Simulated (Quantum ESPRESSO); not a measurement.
Al2Cl, 3 atoms in the cell. It takes space group Fm-3m (No. 225, cubic). The conventional cell has a = 5.925 Å, b = 5.925 Å, c = 5.925 Å, α = 90.00°, β = 90.00°, γ = 90.00°. Around Al (site symmetry -43m) lie 4 Cl at 2.57 Å. Cl (site symmetry m-3m) has 8 Al at 2.57 Å as nearest neighbours. The cell was built by a generator and needn't be a form met in nature.

| Property | Result |
| --- | --- |
| Program | Quantum ESPRESSO 7.5 |
| Task | phonons |
| Functional | PBE |
| Potentials or basis | SPMS 1.0 PBE |
| Cutoff | 707 eV |
| Density cutoff | 2830 eV |
| k mesh | 6 × 6 × 6, shifted |
| Occupations | fermi-dirac, width 0.05 eV |
| Spin | no spin polarisation |
| Mixing beta | 0.5 |
| Most SCF iterations | 120 |
| SCF threshold | 6e-10 Ry |

Potentials or basis: SPMS 1.0 PBE.

The run is started by

```bash
$ OMP_NUM_THREADS=1 pw.x -in pw.in > pw.out
$ OMP_NUM_THREADS=1 pw.x -in relax.in > relax.out
$ OMP_NUM_THREADS=1 pw.x -in scf2.in > scf2.out
$ OMP_NUM_THREADS=1 ph.x -in ph.in > ph.out
$ OMP_NUM_THREADS=1 dynmat.x -in dynmat.in > dynmat.out
```

Hardware: 1 thread of Arm Neoverse V2, with other jobs on the host.

Estimate the wall time of this run.

It took 8.5 min on 1 thread of Arm Neoverse V2, with other jobs on the host, peak memory 0.09 GiB. Counts: scf iterations 85, k pools 1, bands 12, ion steps 8, k points 28, g dense 17933.
